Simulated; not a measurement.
Theory: DFT PBE, scalar-relativistic, plane waves, PAW. All cells share a 420 eV cutoff and Γ-centred k meshes spaced at most about 0.3 Å⁻¹ (2π included). No spin polarisation.

Temperature and zero-point effects are left out.

Two forms of SrAl2O5 were relaxed alike.

A.

```
CELL_PARAMETERS angstrom
1.91381 -5.38554 0.00000
1.91381 5.38554 0.00000
0.00000 0.00000 10.52609
ATOMIC_POSITIONS crystal
Sr 0.12785 0.87215 0.25000
Sr 0.87215 0.12785 0.75000
Al 0.81189 0.18811 0.08136
Al 0.81189 0.18811 0.41864
Al 0.18811 0.81189 0.91864
Al 0.18811 0.81189 0.58136
O 0.98232 0.01768 0.06814
O 0.27847 0.72153 0.06653
O 0.98232 0.01768 0.43186
O 0.27847 0.72153 0.43347
O 0.76834 0.23166 0.25000
O 0.01768 0.98232 0.93186
O 0.72153 0.27847 0.93347
O 0.01768 0.98232 0.56814
O 0.72153 0.27847 0.56653
O 0.23166 0.76834 0.75000
```

B.

```
CELL_PARAMETERS angstrom
3.51335 0.00000 0.00000
0.00000 10.65754 0.00000
0.00000 0.00000 5.90267
ATOMIC_POSITIONS crystal
Sr 0.00000 0.50000 0.94193
Sr 0.50000 0.00000 0.05807
Al 0.50000 0.64601 0.51156
Al 0.50000 0.35399 0.51156
Al 0.00000 0.14601 0.48844
Al 0.00000 0.85399 0.48844
O 0.50000 0.57105 0.22396
O 0.50000 0.42895 0.22396
O 0.50000 0.50000 0.66469
O 0.00000 0.69124 0.60987
O 0.00000 0.30876 0.60987
O 0.00000 0.07105 0.77604
O 0.00000 0.92895 0.77604
O 0.00000 0.00000 0.33531
O 0.50000 0.19124 0.39013
O 0.50000 0.80876 0.39013
```

Question: Which is lower in energy, and by how much?

Answer: B is lower, by 117 meV/atom. A has space group Cmcm (No. 63), 13.6 Å³/atom and a gap of 2.76 eV on its mesh; B has space group Pmmn (No. 59), 13.8 Å³/atom and a gap of 3.57 eV. Counting O atoms around Al and Sr (those within 1.25 times the shortest such distance or 1.15 times the sum of covalent radii, 1.27 where that leaves under three; a plus sign parts nearer from farther groups), A has Sr 6, Al 5 and B has Sr 6+2, Al 5. A and B both hold O–O pairs. In A, around Sr lie 6 O at 2.44–2.52 Å and 4 Al at 3.28 Å; Al has 3 O at 1.84 Å, 2 O at 1.95 Å, 1 O at 2.72 Å, 2 Al at 2.89 Å and 2 Sr at 3.28 Å; O on a site of symmetry m is surrounded by 1 O at 1.48 Å, 1 Al at 1.84 Å and 1 Sr at 2.47 Å; 2 more sites not described. In B, around Sr lie 6 O at 2.40–2.54 Å, 2 O at 2.83 Å and 4 Al at 3.46 Å; Al has 5 O at 1.80–1.91 Å, 2 Al at 2.83 Å, 1 O at 2.87 Å, 1 Al at 3.11 Å and 2 Sr at 3.46 Å; O on a site of symmetry m is surrounded by 1 O at 1.51 Å, 1 Al at 1.88 Å and 2 Sr at 2.54 Å; 2 more sites not described. Both come from invented guesses.

Kohn–Sham gaps at this level usually fall short of measured ones. Cells relaxed within their symmetry can be saddle points.
